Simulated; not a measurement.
An input (plane waves, PAW) for HfSi2 in the ZrSi2-type structure that has something wrong with it:

```yaml
crystal:
  lattice:
    - [1.8362177424, -7.3050498964, 0.0]
    - [1.8362177424, 7.3050498964, 0.0]
    - [0.0, 0.0, 3.6660768037]
  atoms:
    - { symbol: Hf, position: [0.6055213087, 0.3944786913, 0.25] }
    - { symbol: Hf, position: [0.3944786913, 0.6055213087, 0.75] }
    - { symbol: Si, position: [0.945907847, 0.054092153, 0.25] }
    - { symbol: Si, position: [0.054092153, 0.945907847, 0.75] }
    - { symbol: Si, position: [0.2500207091, 0.7499792909, 0.25] }
    - { symbol: Si, position: [0.7499792909, 0.2500207091, 0.75] }
basis:
  ecutwfc: 420
  ecutrho_ratio: 4
kpoints:
  mp_grid: { grid: [8, 8, 8] }
hamiltonian:
  xc: pbe
scf:
  max_iter: 100
output:
  forces: true
  stress: true
```

Launched as:
```sh
dft run input.yaml --threads 4 --pin off --max-ram 7168MiB --backend cpu --events-out ev --progress --plain --runs-dir out
```

Task: What is wrong with it?

Result: No occupation method. Against the sound input: scf.occupations: {"method": "gaussian", "width": 0.05} → null (the cap on iterations is only a precaution).

What the program printed:

```
Error: YAML parse error: `scf.occupations.method` is required: fixed only where the cell keeps a band gap throughout the run, explicit beside scf.occupations.values (under evaluate: without them), else a smearing such as fermi_dirac (scf.occupations.width is optional; its entry in the input reference gives the default)
```

The input was refused before any iteration. It ran for 0.02 s on 4 threads of Intel(R) Xeon(R) 6975P-C (Granite Rapids), on a shared host, peak memory 0.025 GiB. The run before the change (PBE, 420 eV, 8×8×8 mesh) gave:

```tsv
run	P (GPa)	gap on the mesh (eV)	cell moment (μB)	largest force component (eV/Å)
sound	0.0	metal	–	0.001
```

The start was a prototype's sites filled with these elements; the Crystallography Open Database holds the compound in this structure.
